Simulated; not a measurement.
## 6 guesses for HfNbF3 and where they end

Theory: DFT PBE, scalar-relativistic, plane waves, PAW. All cells share a 420 eV cutoff and Γ-centred k meshes spaced at most about 0.3 Å⁻¹ (about 0.25 or finer for metals, 2π included). Collinear spin in cells that started with moments and kept them past the coarse steps, no spin elsewhere.

Each guess was relaxed in cell and atoms at zero pressure, within the symmetry of its start. These are static total energies at zero pressure. Coordination counts F atoms around Hf and Nb (those within 1.25 times the shortest such distance or 1.15 times the sum of covalent radii, 1.27 where that leaves under three; a plus sign parts nearer from farther groups; the shortest distance is added where it exceeds 1.18 times the sum of covalent radii).

```
guess    made from  start group  V start (Å³/atom)                 end group  V end (Å³/atom)  coordination at the end  gap on mesh (eV)  largest moment (μB)  E over the lowest end (meV/atom)
    1  random cell       P6/mmm               14.9                    P6/mmm             18.4   Hf 12 from 3.5 Å, Nb 6                 0                    -                              1277
    2  random cell       P6/mmm               16.0                    P6/mmm             20.3   Hf 6, Nb 12 from 3.7 Å                 0                  2.7                               973
    3  ErBPd3 type        Pm-3m               12.9                         ?                ?                        ?                 ?                    ?                                 ?
    4  ZrPbO3 type         Amm2               13.5                      Amm2             14.9             Hf 4, Nb 4+1              0.35                    -                                 0
    5  AlFe3H type        Pm-3m               12.5  Pm-3m (cubic perovskite)             16.3   Hf 6, Nb 12 from 3.1 Å                 0                  3.0                               817
    6  random cell         R-3m               14.9                      R-3m             13.5               Hf 6, Nb 6                 0                    -                               483
```

Guess 3 as it starts:

```xyz
5
Lattice="4.0071 0.0000 0.0000 0.0000 4.0071 0.0000 0.0000 0.0000 4.0071" Properties=species:S:1:pos:R:3 pbc="T T T"
Hf    0.0000    0.0000    0.0000
Nb    2.0036    2.0036    2.0036
F     0.0000    2.0036    2.0036
F     2.0036    0.0000    2.0036
F     2.0036    2.0036    0.0000
```

Task: Fill in the missing row: what does this guess relax into, and where does it rank?

Result: It ends in the cubic perovskite type, space group Pm-3m (No. 221), with a = 4.361 Å, 16.6 Å³/atom and no gap, with moments up to 1.3 μB. It lies 1.12 eV/atom over the lowest end, above guess 2 and below guess 1. Counting F atoms around Hf and Nb, this end has Hf 12 from 3.1 Å, Nb 6 and the lowest (guess 4) has Hf 4, Nb 4+1.

```
Hf Nb F
1.0
     4.36125    0.00000    0.00000
     0.00000    4.36125    0.00000
     0.00000    0.00000    4.36125
Hf Nb F
1 1 3
Direct
  0.00000 0.00000 0.00000
  0.50000 0.50000 0.50000
  0.00000 0.50000 0.50000
  0.50000 0.00000 0.50000
  0.50000 0.50000 0.00000
```

Formation energies are uncorrected and refer to the elements' standard structures at the same level (F₂ as a molecule).

Task: Is the lowest end bound against the elements?

Result: Yes: its formation energy is −2.081 eV/atom. It lies below the elements, which doesn't yet make it stable against other compounds or structures.

Spin–orbit coupling, which can matter for Hf, is left out. Kohn–Sham gaps at this level usually fall short of measured ones. A magnetic state wasn't ruled out in cells without spin, among them Amm2, P6/mmm at 18.4 Å³/atom. Another magnetic order may lie lower. Cells relaxed within their symmetry can be saddle points. A lower structure may well exist outside this small set. Some candidate types were left out of the draw beforehand, so a known form may be missing.

Run times: 6 of the runs behind this (PBE cell relaxation; inputs of 5 atoms) took 2.7 to 7.6 min of wall time each (median 3.5 min), on one thread of Intel Xeon at 2.5 GHz (Skylake/Cascade Lake). Launch command: `dft run input.yaml --threads 1 --pin off --max-ram 2560MiB --backend cpu --events-out ev --progress --plain --runs-dir out`. The hosts were shared, and the program was a development build.
